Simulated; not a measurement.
# 6 guesses for Al5P2 and where they end

These are results of an electronic-structure code, DFT PBE, scalar-relativistic, plane waves, PAW, not measurements. All cells share a 420 eV cutoff and Γ-centred k meshes spaced about 0.3 Å⁻¹ or finer (0.25 for metals, 2π included). No spin polarisation in the final relaxations.

Each guess was relaxed in cell and atoms at zero pressure, within the symmetry of its start. These are static total energies at zero pressure. Coordination counts Al atoms around P (those within 1.25 times the shortest such distance or 1.15 times the sum of covalent radii, 1.27 where that leaves under three).

| guess | made from | start group | V start (Å³/atom) | end group | V end (Å³/atom) | coordination at the end | gap on mesh (eV) | E over the lowest end (meV/atom) |
| --- | --- | --- | --- | --- | --- | --- | --- | --- |
| 1 | a cell proposed by chemical analogy | C2/c | 16.1 | ? | ? | ? | ? | ? |
| 2 | a cell proposed by chemical analogy | I-4m2 | 18.2 | I-4m2 | 20.7 | P 4 | 0 | 13 |
| 3 | Ta2O5 type | C2 | 14.6 | C2 | 19.6 | P 4 | 0 | 29 |
| 4 | B5W2 type | R-3m | 13.7 | R-3m | 18.0 | P 6 | 0 | 45 |
| 5 | a cell proposed by chemical analogy | P-4m2 | 18.2 | P-4m2 | 20.7 | P 4 | 0 | 0 |
| 6 | a cell proposed by chemical analogy | P-3m1 | 17.7 | P-3m1 | 19.0 | P 6 | 0 | 79 |

Guess 1 as it starts:

```cif
data_structure
_symmetry_space_group_name_H-M 'C2/c'
_symmetry_Int_Tables_number 15
_cell_length_a 13.8000
_cell_length_b 5.4600
_cell_length_c 6.0400
_cell_angle_alpha 90.000
_cell_angle_beta 97.700
_cell_angle_gamma 90.000
_cell_volume 451.00
loop_
_atom_site_label
_atom_site_type_symbol
_atom_site_symmetry_multiplicity
_atom_site_Wyckoff_symbol
_atom_site_fract_x
_atom_site_fract_y
_atom_site_fract_z
_atom_site_occupancy
Al1 Al 8 f 0.28600 0.07300 0.68600 1
Al2 Al 8 f 0.40400 0.59500 0.57900 1
Al3 Al 4 e 0.00000 0.42700 0.25000 1
P1 P 8 f 0.38500 0.80800 0.91400 1
```

Question: Fill in the missing row: what does this guess relax into, and where does it rank?

Answer: It ends in space group C2/c (No. 15), with a = 15.292 Å, b = 5.607 Å, c = 5.773 Å, β = 100.1°, 17.4 Å³/atom and no gap. It lies 116 meV/atom over the lowest end, above guess 6 and so the highest of the set. Counting Al atoms around P, this end has P 6 and the lowest (guess 5) has P 4.

```cif
data_structure
_symmetry_space_group_name_H-M 'P 1'
_symmetry_Int_Tables_number 1
_cell_length_a 8.1437
_cell_length_b 8.1437
_cell_length_c 5.7732
_cell_angle_alpha 99.498
_cell_angle_beta 99.498
_cell_angle_gamma 40.274
_cell_volume 243.65
loop_
_atom_site_label
_atom_site_type_symbol
_atom_site_fract_x
_atom_site_fract_y
_atom_site_fract_z
_atom_site_occupancy
Al1 Al 0.43344 0.14808 0.70270 1
Al2 Al 0.14808 0.43344 0.20270 1
Al3 Al 0.95453 0.81853 0.89935 1
Al4 Al 0.81853 0.95453 0.39935 1
Al5 Al 0.56656 0.85192 0.29730 1
Al6 Al 0.85192 0.56656 0.79730 1
Al7 Al 0.04547 0.18147 0.10065 1
Al8 Al 0.18147 0.04547 0.60065 1
Al9 Al 0.31734 0.68266 0.25000 1
Al10 Al 0.68266 0.31734 0.75000 1
P1 P 0.24951 0.54279 0.57689 1
P2 P 0.54279 0.24951 0.07689 1
P3 P 0.75050 0.45721 0.42311 1
P4 P 0.45721 0.75050 0.92311 1
```

The zero of energy is the elements' standard structures at the same level; no fitted shifts are applied. The references include black phosphorus.

Question: Is the lowest end bound against the elements?

Answer: Yes: its formation energy is −0.16 eV/atom. A negative formation energy is needed for stability but isn't enough: competing phases decide.

For metals, differences of a few meV/atom aren't resolved. In P-4m2, I-4m2, C2, R-3m, P-3m1 an odd number of electrons in the primitive cell allows no gap without spin; a larger cell or a magnetic state could open one. A magnetic state wasn't ruled out in cells without spin, among them P-4m2, I-4m2, C2, R-3m, P-3m1. The reference form of P is held partly by dispersion forces, which this level lacks. With atoms moved at random, C2 (by 29 meV/atom) fell into a lower structure; I-4m2 came back. The P-4m2 cell has imaginary phonons, to 106i cm⁻¹ on its k mesh, which in a cell without a gap can be an artefact. Without a clear test, and held by symmetry: R-3m, P-3m1 and C2/c. A lower structure may well exist outside this small set. Some types were kept out of the candidates beforehand, so the set may lack a known form.

All three ends with four Al around P lie below all three with six, although the latter are denser. This fits the chemistry of AlP, where directional sp³ bonds favour tetrahedral coordination and the small, fairly electronegative P draws charge from Al. Density alone doesn't set the order: R-3m is more compact than P-3m1 yet lower in energy.

With so much Al, the electrons left after filling the P-derived valence states probably occupy Al–Al bonding and more delocalised states, which would account for the metallic character. C2/c has no gap either, despite an even electron count, so odd electron counting isn't the whole explanation.

The negative formation energy shows binding against the elements, but the natural competitor is a mixture of AlP and Al metal. AlP is the well-established compound of this system and is strongly bound, so Al5P2 would probably separate into these two phases. The ranking therefore supports a preference for tetrahedral P among these structures, not the existence of a new aluminium phosphide.

Run times: 12 of the runs behind this (inputs of 7 to 14 atoms; 1 unconverged or failed) lasted 8 s to 2.9 min of wall time each (median 33 s), on one thread of Intel Xeon 6975P-C (Granite Rapids). Launch command: `dft run input.yaml --threads 1 --pin off --max-ram 2560MiB --backend cpu --events-out ev --progress --plain --runs-dir out`. The hosts were shared, and the program was a development build.
